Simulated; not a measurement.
Calculated ¹⁷O NMR of the central transition for SnO2

Cell: a diffraction structure from the COD whose atoms were relaxed with PBE, the cell held.

Space group P4_2/mnm (No. 136); a = 4.7380, c = 3.1865 Å.

| site | Wyckoff | site symmetry | x | y | z |
| --- | --- | --- | --- | --- | --- |
| Sn | 2a | m.mm | 0.0000 | 0.0000 | 0.0000 |
| O | 4f | m.2m | 0.3054 | 0.3054 | 0.0000 |

One atom of each set is listed.

Level of theory: DFT, LDA, plane waves and PAW, scalar-relativistic, 420 eV cutoff, Γ-centred 7×7×9 k-points, Fermi–Dirac smearing 0.02 eV.

¹⁷O has I = 5/2 and Q = -25.58 mb (Pyykkö 2018); at 16.4 T its Larmor frequency is ν₀ = 94.7 MHz. Only the quadrupole interaction is simulated: positions count from each site's isotropic chemical shift, and J coupling is left out, as are shift anisotropy and dipolar coupling, which fast spinning averages.

Simulated pattern of one O site (fast magic-angle spinning, Gaussian broadening 0.2 kHz):

| offset (kHz) | height |
| --- | --- |
| -7.081 | 0 |
| -6.864 | 1 |
| -6.647 | 6 |
| -6.430 | 6 |
| -6.213 | 6 |
| -5.996 | 7 |
| -5.779 | 7 |
| -5.562 | 7 |
| -5.345 | 7 |
| -5.128 | 7 |
| -4.911 | 8 |
| -4.694 | 9 |
| -4.477 | 32 |
| -4.260 | 61 |
| -4.043 | 84 |
| -3.826 | 66 |
| -3.609 | 54 |
| -3.393 | 49 |
| -3.176 | 47 |
| -2.959 | 45 |
| -2.742 | 45 |
| -2.525 | 46 |
| -2.308 | 47 |
| -2.091 | 50 |
| -1.874 | 54 |
| -1.657 | 61 |
| -1.440 | 78 |
| -1.223 | 100 |
| -1.006 | 76 |
| -0.789 | 47 |
| -0.572 | 5 |
| -0.355 | 0 |

Question: Which |C_Q| and η does the pattern imply?

Answer: The pattern spans 6.06 kHz before broadening and its centre of gravity is at -2.72 kHz, which fixes P_Q; the places of the horns and steps fix η. That gives P_Q = 6.56 MHz, |C_Q| = 6.54 MHz and η = 0.13. The sign of C_Q can't be read from the pattern.

At O V_zz stands upright on the plane through its three neighbours (within 1°).

Without spin–orbit coupling (the program notes it for Sn) the gradients can shift by some per cent, and by up to a factor of two, as the program warns.

The run behind this (6 atoms in its input) needed 5.8 s of wall time on one thread of Intel Xeon 6975P-C (Granite Rapids), with a peak memory of 0.45 GiB. The command was `dft run input.yaml --threads 1 --pin off --max-ram 3072MiB --backend cpu --events-out ev --progress --plain --runs-dir out`. The host was shared, so the time is rough. The program was a development build.
